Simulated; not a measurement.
Structure: GaSe as a GaSe-type monolayer, at its r2SCAN minimum. The sheet's in-plane cell has a = 3.769 Å, b = 3.769 Å (γ = 120.0°), and its outermost atoms lie 4.75 Å apart along the normal. Ga is surrounded by 1 Ga at 2.44 Å and 3 Se at 2.46 Å; Se is surrounded by 3 Ga at 2.46 Å.

```
Ga Se
1.0
     3.76915    0.00000    0.00000
    -1.88457    3.26418    0.00000
     0.00000    0.00000   32.63371
Ga Se
2 2
Cartesian
  0.0000 2.1761 12.2192
  0.0000 2.1761 9.7808
  1.8846 1.0881 13.3733
  1.8846 1.0881 8.6267
```
The sheet repeats along a and b alone.

The questions ask for values computed with a plane-wave code on this geometry. Simulation only: non-magnetic, and no claim that this is the phase found in nature.

(1) Is there a gap with r2SCAN, and of what kind?

(2) What does LDA give for the gap (12×12×1 mesh)?

(3) What does HSE06 give for the gap (6×6×1 mesh)?

(4) How does the gap change from r2SCAN to HSE06+SOC (6×6×1)?

(5) How does the gap change from r2SCAN to PBE0 (6×6×1)?

(6) What do these levels agree on?

Answers

(1) With r2SCAN the valence top lies at K–Γ (0.75 of the way from K) and the conduction bottom at Γ, 2.47 eV higher; the smallest vertical gap, at Γ, is 2.56 eV.

(2) The LDA gap is indirect, 1.79 eV (K–Γ (0.75 of the way from K) to Γ), below the direct gap of 1.91 eV at Γ. The gap differs by -0.68 eV from r2SCAN's.

(3) With HSE06 the valence top lies at K–Γ (0.75 of the way from K) and the conduction bottom at Γ, 2.89 eV higher; the smallest vertical gap, at Γ, is 2.98 eV. The gap differs by +0.42 eV from r2SCAN's.

(4) HSE06+SOC gives an indirect gap of 2.86 eV, from K–Γ (0.75 of the way from K) to Γ; the least direct gap is 2.93 eV at Γ. Spin-orbit coupling itself accounts for -0.02 eV. The gap differs by +0.39 eV from r2SCAN's.

(5) The PBE0 gap is indirect, 3.55 eV (K–Γ (0.75 of the way from K) to Γ), below the direct gap of 3.65 eV at Γ. The gap differs by +1.08 eV from r2SCAN's.

(6) r2SCAN covers 55 % of the step from PBE to HSE06. For gaps to 0.1 eV, spin-orbit coupling (up to 0.05 eV here) can be left out. Among these functionals the gap stays indirect.

Only the levels marked +SOC include spin-orbit coupling.

Where an edge lies off the special points, it is a point of the mesh or the k point where a search put PBE's edge or least direct gap, reused for the other functionals, whose own edges may lie a little apart.

The meshes of the hybrids are coarse, so their gaps aren't converged to the digits shown.

Set aside, since their points miss a band edge that the other levels read or their mesh is too coarse: Hartree-Fock.
